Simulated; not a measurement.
Input

```yaml
crystal:
  lattice:
    - [2.7391880258, 0.0, 0.0]
    - [-1.3695940129, 2.3722064161, 0.0]
    - [0.0, 0.0, 4.4118668232]
  atoms:
    - { symbol: Re, position: [0.3333333333, 0.6666666667, 0.25] }
    - { symbol: Re, position: [0.6666666667, 0.3333333333, 0.75] }
hamiltonian:
  xc: lda
  pseudopotentials:
    kind: paw
    paw:
      Re: "pseudopotentials/Re.paw"
basis:
  ecutwfc: 420
  fft_grid_basis: typed
kpoints:
  mp_grid: { grid: [13, 13, 7], shift: [0, 0, 0] }
magnetization:
  spin_polarized: false
scf:
  occupations: { method: methfessel_paxton, width: 0.3 }
  lower_state_search: "off"
output:
  stress: true
```

and its output:

```
Warning: the record states the generating functional pbe (its physics header spells it `PBE`), which answers neither for hamiltonian.xc's functional nor for the lda family's — results may be inconsistent (PPs are generated against a specific XC)
Engine: dft, x86_64-unknown-linux-gnu
Pseudopotentials: kind: paw
Pseudopotential: Re, paw, valence charge 15, recommended cutoff 420 eV (normal) 
Functional definition: SPW92
  exchange = slater_x
  correlation = pw_c
Crystal: 2 atoms, lattice volume = 28.668 Å³
Basis set: ecut = 420 eV, 573 PW (Γ)
Bands: 19, of which v1, the nominal top of the filled ones, is band 15 counted from 1 (14 counted from 0)
Symmetry: 24 space group operations
Space group: P63/mmc (ITA 194), of the structure as read, at distance tolerance 3.1e-5 Å
k-points: 84 of 1183
Non-local potential: Re, projectors of the file, l = 0: 3, l = 1: 2, l = 2: 2, l = 3: 1
PAW form: soft (Blöchl's): semilocal exchange-correlation on the pseudo side does not see the compensation charge
PAW frozen core: Re, regenerated for the run's functional, and the local potential with it (the file was generated under x = pbe(κ = 0.804, μ = 0.2195149727645171), c = pbe(β = 0.06672455060314922))
PAW one-centre angular grid: Re, 590 points (default); XC on 64 Gauss nodes
Initial density: superposition of atomic densities (neutral atoms: chi_scale 0, normalization atom), corrected by the library's trained network
Initial wavefunctions: pseudopotential atomic-orbital guess
Functional: x = slater, c = lda
SCF iter   1: F=—  HF=-21215.302978 eV  |F-HF|=—  |Δ(HF+E_count)|=         —  Δρ=1.04e-2  dr2=1.47e-2  ethr=1.77e-3  ⟨swp⟩=5.2  Hψ=6977  notcnv=0
SCF iter   2: F=—  HF=-21215.301629 eV  |F-HF|=—  |Δ(HF+E_count)|=   1.35e-3  S|Δr|=    0.00e0  Δρ=6.17e-3  dr2=5.34e-3  ethr=4.90e-5  ⟨swp⟩=1.1  Hψ=2291  notcnv=0
SCF iter   3: F=—  HF=-21215.300697 eV  |F-HF|=—  |Δ(HF+E_count)|=   9.32e-4  S|Δr|=    0.00e0  Δρ=3.10e-4  dr2=1.23e-5  ethr=1.78e-5  ⟨swp⟩=2.0  Hψ=2130  notcnv=0
SCF iter   4: F=—  HF=-21215.300692 eV  |F-HF|=—  |Δ(HF+E_count)|=   4.64e-6  S|Δr|=    0.00e0  Δρ=8.20e-5  dr2=1.24e-6  ethr=4.11e-8  ⟨swp⟩=2.1  Hψ=2719  notcnv=0
SCF iter   5: F=-21215.300692 eV  HF=-21215.300692 eV  |F-HF|=5.82e-9  |Δ(HF+E_count)|=   5.23e-7  S|Δr|=    0.00e0  Δρ=1.54e-5  dr2=2.37e-8  ethr=3.33e-10  ⟨swp⟩=2.9  Hψ=6649  notcnv=0
SCF 1 converged in 5 iterations: F = -21215.300692 eV  dr2 = 2.37e-8
SCF converged after 5 iterations
Stability not checked: this state was not tested for a lower state beside it, because cold or Methfessel-Paxton smearing, or corrected tetrahedra, fill the levels in a way that the test cannot read (fill_not_monotonic; see scf.lower_state_search)
Free energy (F): -21215.300692 eV
Harris-Foulkes:  -21215.300692 eV  (|F-HF|=5.82e-9)
Internal energy: -21215.307755 eV  (E = F + TS)
E sigma→0 (E₀):  -21215.302458 eV
Entropy (-TS):   0.007063 eV (3.532 meV/atom)
Fermi energy:    24.359554 eV
--- Per-component energies (eV) ---
  E_band       = -132.221091
  E_kinetic    = 1087.545431
  E_local      = -1485.433522  (includes V_loc(G=0)·N_el)
  E_nonlocal   = 107.915174
  E_hartree    = 533.279291
  E_xc         = -803.417857
  E_vxc        = -611.504002  (∫ρ·V_xc dr)
  E_paw        = -16803.827451  (= ΣΔE_a)
  E_vpaw       = -297.306142  (= ΣTr[D̂ρ^β])
  E_aug_tail   = -0.000160  (compensation charges beyond the density's cutoff)
  E_ewald      = -3852.006812
  E_core_change = 0.638152  (= ΣΔE_core)
  E_smearing   = 0.007063  (= −TS)
  E_closure    = 0.000000  (closes the sum)
  Σ components = -21215.300692   (vs F -21215.300692, Δ=0.00e0)
--- Stress (GPa, compression-positive) ---
       -0.339441      -0.000000       0.000000
       -0.000000      -0.339441       0.000000
        0.000000       0.000000      -0.018893
  P = ⅓ Tr σ = -0.2326 GPa (-2.326 kbar)
```

Launched by

```sh
dft run input.yaml --threads 2 --pin off --max-ram 5120MiB --backend cpu --events-out ev --progress --plain --runs-dir out
```

On 2 threads of Intel(R) Xeon(R) 6975P-C (Granite Rapids) (shared host) this took about 0.66 s of wall time and 1 s of CPU time, with 0.36 GiB at the peak.
